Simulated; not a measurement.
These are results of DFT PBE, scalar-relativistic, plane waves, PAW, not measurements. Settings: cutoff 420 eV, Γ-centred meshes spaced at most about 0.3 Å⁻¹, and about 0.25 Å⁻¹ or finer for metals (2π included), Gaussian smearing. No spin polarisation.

These are static total energies at zero pressure.

Two forms of Ga4TeO were relaxed alike.

A.

Space group P-6m2 (No. 187). a = 3.118 Å, b = 3.118 Å, c = 13.946 Å, α = 90.00°, β = 90.00°, γ = 120.00°
| atom | site | symmetry | x | y | z |
| --- | --- | --- | --- | --- | --- |
| Ga | 2g | 3m. | 0.0000 | 0.0000 | 0.6047 |
| Ga | 2i | 3m. | 0.6667 | 0.3333 | 0.7874 |
| Te | 1a | -6m2 | 0.0000 | 0.0000 | 0.0000 |
| O | 1f | -6m2 | 0.6667 | 0.3333 | 0.5000 |

B.

Space group P3m1 (No. 156). a = 5.597 Å, b = 5.597 Å, c = 7.303 Å, α = 90.00°, β = 90.00°, γ = 120.00°
```json
{"atom": "Ga", "site": "3d", "symmetry": ".m.", "x": "0.8242", "y": "0.1758", "z": "0.5428"}
{"atom": "Ga", "site": "1b", "symmetry": "3m.", "x": "0.3333", "y": "0.6667", "z": "0.3431"}
{"atom": "Te", "site": "1a", "symmetry": "3m.", "x": "0.0000", "y": "0.0000", "z": "0.2246"}
{"atom": "O", "site": "1a", "symmetry": "3m.", "x": "0.0000", "y": "0.0000", "z": "0.6806"}
```

**Question.** Which would you expect to be lower, and how large is the difference?

**Answer.** B is lower, by 58 meV/atom. A has space group P-6m2 (No. 187), 19.6 Å³/atom and no gap on its mesh; B has space group P3m1 (No. 156), 33.0 Å³/atom and a gap of 0.98 eV. Counting O or Te atoms around Ga (for each partner element, those within 1.25 times its shortest distance or 1.15 times the sum of covalent radii, where it is the nearest in units of that sum or under 1.3; the shortest distance is added where it is long for a bond; a slash parts the counts of unlike sites), A has Ga 3 from 2.3 Å/3 from 3.5 Å and B has Ga 2/3 from 3.3 Å. Both come from invented guesses. The lowest form computed isn't among them: it has space group P1 (No. 1), 23.1 Å³/atom and lies 184 meV/atom below the best shown.

Weakly bound directions are ill-defined at this level, which has no dispersion term (P3m1), and this can change margins and order among such cells. Spin–orbit coupling, which can matter for Te, is left out. Kohn–Sham gaps at this level usually fall short of measured ones. The missing spin–orbit coupling can work the other way here. Cells relaxed within their symmetry can be saddle points. Some structure types and database cells were kept out of the candidates from the start, so a known form may be missing.
